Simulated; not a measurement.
# SnCl2: a single-point run

The task is a single-point run on SnCl2. The structure is shown as the input types it. The cell is built on a prototype (3R-MoS2 type) and needn't be the phase found in nature.

Computed with an electronic-structure code (density functional or hybrid calculation with the settings of its input, plane waves (as first typed), unless a step's input says otherwise).

3 further runs of the same task are left out: 1 for a known fault of the program, 2 that didn't finish.

## (1) The structure to begin with

The structure is trigonal, space group R3m (No. 160). The conventional cell has a = 4.008 Å, b = 4.008 Å, c = 18.732 Å, α = 90.00°, β = 90.00°, γ = 120.00°. Around Sn (site symmetry 3m) lie 6 Cl at 2.87 Å. Cl (site symmetry 3m) has 3 Sn at 2.87 Å as nearest neighbours.

Coordinates:

```
CELL_PARAMETERS angstrom
2.00393 1.15697 6.24384
-2.00393 1.15697 6.24384
0.00000 -2.31394 6.24384
ATOMIC_POSITIONS crystal
Sn 0.00008 0.00008 0.00008
Cl 0.42411 0.42411 0.42411
Cl 0.24247 0.24247 0.24247
```

## (2) Running it

The input, input.yaml:

```yaml
crystal:
  lattice:
    - [2.0039346333, 1.1569722, 6.2438445291]
    - [-2.0039346333, 1.1569722, 6.2438445291]
    - [0.0, -2.3139444, 6.2438445291]
  atoms:
    - { symbol: Sn, position: [8.28255e-05, 8.28255e-05, 8.28255e-05] }
    - { symbol: Cl, position: [0.4241129295, 0.4241129295, 0.4241129295] }
    - { symbol: Cl, position: [0.2424709117, 0.2424709117, 0.2424709117] }
kpoints:
  mp_grid: { grid: [2, 4, 6] }
hamiltonian:
  xc: pbe
scf:
  occupations: { method: fixed }
  n_extra_bands: 4
output:
  forces: true
  stress: true
  eigenvalues: true
```

Started as:

```console
$ dft run input.yaml --threads 4 --pin off --max-ram 3686MiB --backend cpu --events-out ev --progress --plain --runs-dir out
```

Q: Will this input give a usable result? If not, why, and what should change?

The run converged and reported no error, with warnings (symmetry narrowed by mesh). Its log warns: «crystal.symmetry: narrowed to the stabiliser of the k-point mesh — unitary ops 6 → 1; excluded 5 operations that carry a point of the 2×4×6 mesh (shift [0, 0 ...»

In the input, kpoints.mp_grid.grid is [2, 4, 6]. The mesh doesn't respect the lattice's symmetry: fewer operations survive, and spurious anisotropy appears.

To check: set kpoints.mp_grid.grid to [6, 6, 6].

Of two timed runs behind this (inputs of 3 atoms), the shorter needed 4.5 s of wall time and the longer 4.6 s, on 4 threads (processor not recorded). For example: PBE single point, 4.5 s. The program was a development build.
